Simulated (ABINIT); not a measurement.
# CuO (F-43m) in ABINIT: reference runs

How does CuO come out in PBE? The cell is run as given.

All numbers are computed with ABINIT 10.8.3 (patched build); they aren't measurements. Logs are shortened: lines on timing, memory, paths and dates and some standing lists are left out, and cuts for length are marked. The log counts tension as positive stress, the text compression.

## 1. The crystal as given

It takes space group F-43m (No. 216, cubic). The conventional cell has a = 4.655 Å, b = 4.655 Å, c = 4.655 Å, α = 90.00°, β = 90.00°, γ = 90.00°. Cu (site symmetry -43m) is surrounded by 4 O at 2.02 Å. Around O (site symmetry -43m) lie 4 Cu at 2.02 Å.

Measurements of this composition are mostly on another form, of space group No. 15.

## 2. Single point, PBE

File run.abi:

```
# Pseudopotentials
pp_dirpath "./"
pseudos "Cu.GGA_PBE-JTH.xml, O.GGA_PBE-JTH.xml"

# Structure
structure "poscar:POSCAR"
natom 2

# Plane-wave basis
ecut 26.0
pawecutdg 48.0
pawxcdev 0

# k points
kptopt 1
ngkpt 10 10 10
nshiftk 1
shiftk 0.0 0.0 0.0

# Exchange and correlation
ixc 11

# Bands and occupations
nband 17
occopt 3
tsmear 0.05 eV

# SCF cycle
nstep 100
tolvrs 1.0e-9

# Output
iomode 3
prtwf 0
prtden 0
prteig 0
prtebands 0
```

File POSCAR:

```
CuO
1.0
    0.0000000000      2.3272527300      2.3272527300
    2.3272527300      0.0000000000      2.3272527300
    2.3272527300      2.3272527300      0.0000000000
Cu O
1 1
Direct
    0.0000000000      0.0000000000      0.0000000000  Cu
    0.2500000000      0.2500000000      0.2500000000  O
```

Potentials or basis: JTH PAW PBE v2.0.

Run with:

```console
> mpirun --bind-to none -np 4 abinit run.abi > log 2>&1
```

run.abo:

```text
.Version 10.8.3 of ABINIT
 Symmetries : space group F-4 3 m (#216); Bravais cF (face-center cubic)
================================================================================
 Values of the parameters that define the memory need of the present run
     intxc =       0    ionmov =       0      iscf =      17    lmnmax =      18
     lnmax =       6     mgfft =      30  mpssoang =       3    mqgrid =    3001
     natom =       2  nloc_mem =       2    nspden =       1   nspinor =       1
    nsppol =       1      nsym =      24    n1xccc =       1    ntypat =       2
    occopt =       3   xclevel =       2
       mpw =        1091          nfft =       27000          nkpt =          47
Pmy_natom=         1
 PAW method is used; the additional fine FFT grid is defined by:
   mgfftf=        40    nfftf =     64000
================================================================================
================================================================================

--------------------------------------------------------------------------------
------------- Echo of variables that govern the present computation ------------
--------------------------------------------------------------------------------
 -outvars: echo values of preprocessed input variables --------
            acell      1.0000000000E+00  1.0000000000E+00  1.0000000000E+00 Bohr
              amu      6.35460000E+01  1.59994000E+01
             ecut      2.60000000E+01 Hartree
              ixc          11
         kptrlatt       10    0    0      0   10    0      0    0   10
          kptrlen      6.21952780E+01
            natom           2
            nband          17
            ngfft          30      30      30
          ngfftdg          40      40      40
             nkpt          47
            nstep         100
             nsym          24
           ntypat           2
           occopt           3
        pawecutdg      4.80000000E+01 Hartree
         pawxcdev           0
           prtden           0
        prtebands           0
           prteig           0
            prtwf           0
            rprim      0.0000000000E+00  4.3978702855E+00  4.3978702855E+00
                       4.3978702855E+00  0.0000000000E+00  4.3978702855E+00
                       4.3978702855E+00  4.3978702855E+00  0.0000000000E+00
          spgroup         216
           tolvrs      1.00000000E-09
           tsmear      1.83746611E-03 Hartree
            typat      1  2
           useylm           1
           xangst      0.0000000000E+00  0.0000000000E+00  0.0000000000E+00
                       1.1636263650E+00  1.1636263650E+00  1.1636263650E+00
            xcart      0.0000000000E+00  0.0000000000E+00  0.0000000000E+00
                       2.1989351427E+00  2.1989351427E+00  2.1989351427E+00
             xred      0.0000000000E+00  0.0000000000E+00  0.0000000000E+00
                       2.5000000000E-01  2.5000000000E-01  2.5000000000E-01
            znucl       29.00000    8.00000

================================================================================

 chkinp: Checking input parameters for consistency.

================================================================================
== DATASET  1 ==================================================================

--- !DatasetInfo
iteration_state: {dtset: 1, }
dimensions: {natom: 2, nkpt: 47, mband: 17, nsppol: 1, nspinor: 1, nspden: 1, mpw: 1091, }
cutoff_energies: {ecut:  26.0, pawecutdg:  48.0, }
electrons: {nelect:   2.50000000E+01, charge:   0.00000000E+00, occopt:   3.00000000E+00, tsmear:   1.83746611E-03, }
meta: {optdriver: 0, ionmov: 0, optcell: 0, iscf: 17, paral_kgb: 0, }
...

 Exchange-correlation functional for the present dataset will be:
  GGA: Perdew-Burke-Ernzerhof functional - ixc=11
  J.P.Perdew, K.Burke, M.Ernzerhof, PRL 77, 3865 (1996)

 Real(R)+Recip(G) space primitive vectors, cartesian coordinates (Bohr,Bohr^-1):
 R(1)=  0.0000000  4.3978703  4.3978703  G(1)= -0.1136914  0.1136914  0.1136914
 R(2)=  4.3978703  0.0000000  4.3978703  G(2)=  0.1136914 -0.1136914  0.1136914
 R(3)=  4.3978703  4.3978703  0.0000000  G(3)=  0.1136914  0.1136914 -0.1136914
 Unit cell volume ucvol=  1.7012073E+02 bohr^3
 Angles (23,13,12)=  6.00000000E+01  6.00000000E+01  6.00000000E+01 degrees

 Coarse grid specifications (used for wave-functions):

 getcut: wavevector=  0.0000  0.0000  0.0000  ngfft=  30  30  30
         ecut(hartree)=     26.000   => boxcut(ratio)=   2.10375

 Fine grid specifications (used for densities):

 getcut: wavevector=  0.0000  0.0000  0.0000  ngfft=  40  40  40
         ecut(hartree)=     48.000   => boxcut(ratio)=   2.06213

--- Pseudopotential description ------------------------------------------------
- pspini: atom type   1  psp file is ./Cu.GGA_PBE-JTH.xml
 Pseudopotential format is: paw10
 basis_size (lnmax)=  6 (lmn_size= 18), orbitals=   0   0   1   1   2   2
 Spheres core radius: rc_sph= 2.00090475
 Shapefunction is SIN type: shapef(r)=[sin(pi*r/rshp)/(pi*r/rshp)]**2
 Radius for shape functions =  1.80603571
 Compensation charge density is not taken into account in XC energy/potential

[... 43 lines left out ...]
  sigma(3 3)=  3.33073148E-04  sigma(2 1)=  0.00000000E+00

--- !ResultsGS
iteration_state: {dtset: 1, }
comment   : Summary of ground state results
lattice_vectors:
- [  0.0000000,   4.3978703,   4.3978703, ]
- [  4.3978703,   0.0000000,   4.3978703, ]
- [  4.3978703,   4.3978703,   0.0000000, ]
lattice_lengths: [   6.21953,    6.21953,    6.21953, ]
lattice_angles: [ 60.000,  60.000,  60.000, ] # degrees, (23, 13, 12)
lattice_volume:   1.7012073E+02
convergence: {deltae: -1.137E-12, res2:  2.145E-10, residm:  2.441E-04, diffor: null, }
etotal    :  -2.14064665E+02
entropy   :   0.00000000E+00
fermie    :   1.12529759E-01
cartesian_stress_tensor: # hartree/bohr^3
- [  3.33073148E-04,   0.00000000E+00,   0.00000000E+00, ]
- [  0.00000000E+00,   3.33073148E-04,   0.00000000E+00, ]
- [  0.00000000E+00,   0.00000000E+00,   3.33073148E-04, ]
pressure_GPa:  -9.7994E+00
xred      :
- [  0.0000E+00,   0.0000E+00,   0.0000E+00, Cu]
- [  2.5000E-01,   2.5000E-01,   2.5000E-01,  O]
cartesian_forces: # hartree/bohr
- [  2.98955651E-31,  -6.57702433E-31,   1.79373391E-31, ]
- [ -2.98955651E-31,   6.57702433E-31,  -1.79373391E-31, ]
force_length_stats: {min:   7.44393568E-31, max:   7.44393568E-31, mean:   7.44393568E-31, }
...

 Integrated electronic density in atomic spheres:
 ------------------------------------------------
 Atom  Sphere_radius  Integrated_density
    1        2.00090         17.22510324
    2        1.41465          4.44480801

================================================================================

 ----iterations are completed or convergence reached----

 Mean square residual over all n,k,spin=   30.668E-08; max=  24.406E-05
 reduced coordinates (array xred) for    2 atoms
       0.000000000000      0.000000000000      0.000000000000
       0.250000000000      0.250000000000      0.250000000000
 rms dE/dt=  3.0058E-30; max dE/dt=  4.2073E-30; dE/dt below (all hartree)
    1       0.000000000000     -0.000000000000      0.000000000000
    2       0.000000000000      0.000000000000      0.000000000000

 cartesian coordinates (angstrom) at end:
    1      0.00000000000000     0.00000000000000     0.00000000000000
    2      1.16362636500000     1.16362636500000     1.16362636500000

 cartesian forces (hartree/bohr) at end:
    1      0.00000000000000    -0.00000000000000     0.00000000000000
    2     -0.00000000000000     0.00000000000000    -0.00000000000000
 frms,max,avg= 4.2977583E-31 6.5770243E-31   0.000E+00  0.000E+00  0.000E+00 h/b

 cartesian forces (eV/Angstrom) at end:
    1      0.00000000000000    -0.00000000000000     0.00000000000000
    2     -0.00000000000000     0.00000000000000    -0.00000000000000
 frms,max,avg= 2.2099962E-29 3.3820419E-29   0.000E+00  0.000E+00  0.000E+00 e/A
 length scales=  1.000000000000  1.000000000000  1.000000000000 bohr
              =  0.529177210544  0.529177210544  0.529177210544 angstroms
 Fermi (or HOMO) energy (hartree) =   0.11253   Average Vxc (hartree)=  -0.37496
 Eigenvalues (hartree) for nkpt=  47  k points:
 kpt#   1, nband= 17, wtk=  0.00100, kpt=  0.0000  0.0000  0.0000 (reduced coord)
  -4.00123   -2.43470   -2.43470   -2.43470   -0.56056   -0.04840   -0.04840   -0.04840
   0.04567    0.04567    0.13902    0.13902    0.13902    0.14349    0.61860    0.61860
   0.61860
      occupation numbers for kpt#   1
   2.00000    2.00000    2.00000    2.00000    2.00000    2.00000    2.00000    2.00000
   2.00000    2.00000    0.00000    0.00000    0.00000    0.00000    0.00000    0.00000
   0.00000
 prteigrs : prtvol=0 or 1, do not print more k-points.

--- !EnergyTerms
iteration_state     : {dtset: 1, }
comment             : Components of total free energy in Hartree
kinetic             :  1.82922919910409E+01
hartree             :  5.92771965107356E+01
xc                  : -5.58513183310891E+00
Ewald energy        : -1.13863729178574E+02
psp_core            :  6.14320708690892E+00
local_psp           : -1.47305857884115E+02
PAW spherical_terms : -3.10217762034717E+01
internal            : -2.14063799510584E+02
'-kT*entropy'       : -8.67061053650097E-04
total_energy        : -2.14064666571638E+02
total_energy_eV     : -5.82499632369798E+03
...

--- !EnergyTermsDC
iteration_state     : {dtset: 1, }
comment             : '"Double-counting" decomposition of free energy'
band_energy         : -2.34054690340016E+01
Ewald energy        : -1.13863729178574E+02
psp_core            :  6.14320708690892E+00
xc_dc               : -5.76350293764060E+01
PAW spherical_terms : -2.53027777611287E+01
internal            : -2.14063798263201E+02
'-kT*entropy'       : -8.67061053650097E-04
total_energy_dc     : -2.14064665324255E+02
total_energy_dc_eV  : -5.82499628975496E+03
...

--- !EnergyTermsWithPAWCore
iteration_state     : {dtset: 1, }
comment             : 'Components of total free energy, including PAW core contributions'
Total energy        : -1.73019996355932E+03
Total energy DC     : -1.73019996231194E+03
Total energy (eV)   : -4.70811394911949E+04
Total energy DC (eV): -4.70811394572519E+04
...

 Cartesian components of stress tensor (hartree/bohr^3)
  sigma(1 1)=  3.33073148E-04  sigma(3 2)=  0.00000000E+00
  sigma(2 2)=  3.33073148E-04  sigma(3 1)=  0.00000000E+00
  sigma(3 3)=  3.33073148E-04  sigma(2 1)=  0.00000000E+00

-Cartesian components of stress tensor (GPa)         [Pressure= -9.7994E+00 GPa]
- sigma(1 1)=  9.79935034E+00  sigma(3 2)=  0.00000000E+00
- sigma(2 2)=  9.79935034E+00  sigma(3 1)=  0.00000000E+00
- sigma(3 3)=  9.79935034E+00  sigma(2 1)=  0.00000000E+00

== END DATASET(S) ==============================================================
================================================================================

 -outvars: echo values of variables after computation  --------
            acell      1.0000000000E+00  1.0000000000E+00  1.0000000000E+00 Bohr
           etotal     -2.1406466532E+02
            fcart      2.9895565126E-31 -6.5770243278E-31  1.7937339076E-31
                      -2.9895565126E-31  6.5770243278E-31 -1.7937339076E-31
            rprim      0.0000000000E+00  4.3978702855E+00  4.3978702855E+00
                       4.3978702855E+00  0.0000000000E+00  4.3978702855E+00
                       4.3978702855E+00  4.3978702855E+00  0.0000000000E+00
           strten      3.3307314825E-04  3.3307314825E-04  3.3307314825E-04
                       0.0000000000E+00  0.0000000000E+00  0.0000000000E+00
           xangst      0.0000000000E+00  0.0000000000E+00  0.0000000000E+00
                       1.1636263650E+00  1.1636263650E+00  1.1636263650E+00
             xred      0.0000000000E+00  0.0000000000E+00  0.0000000000E+00
                       2.5000000000E-01  2.5000000000E-01  2.5000000000E-01
 Calculation completed.
```

Wall time 13 s (4 MPI ranks of Arm Neoverse V1, shared host); peak memory 0.36 GiB.

Results:

| Item | Value |
| --- | --- |
| Free energy | -5824.9963 eV |
| Pressure | -9.8 GPa |
| Band gap on the k mesh | none (metal or under the smearing width) |
| Valence electrons inside the program's atomic spheres | Cu 17.23; O 4.44 |

Caveat: an odd number of electrons without spin polarisation forces a metal; a magnetic or distorted state may lie lower; the run has no spin polarisation; semilocal functionals often make such compounds metallic where correlation or magnetic order opens a gap, which also shifts bond lengths. With open d or f shells a metallic result of PBE can be an artefact of self-interaction; +U or a hybrid may open a gap.
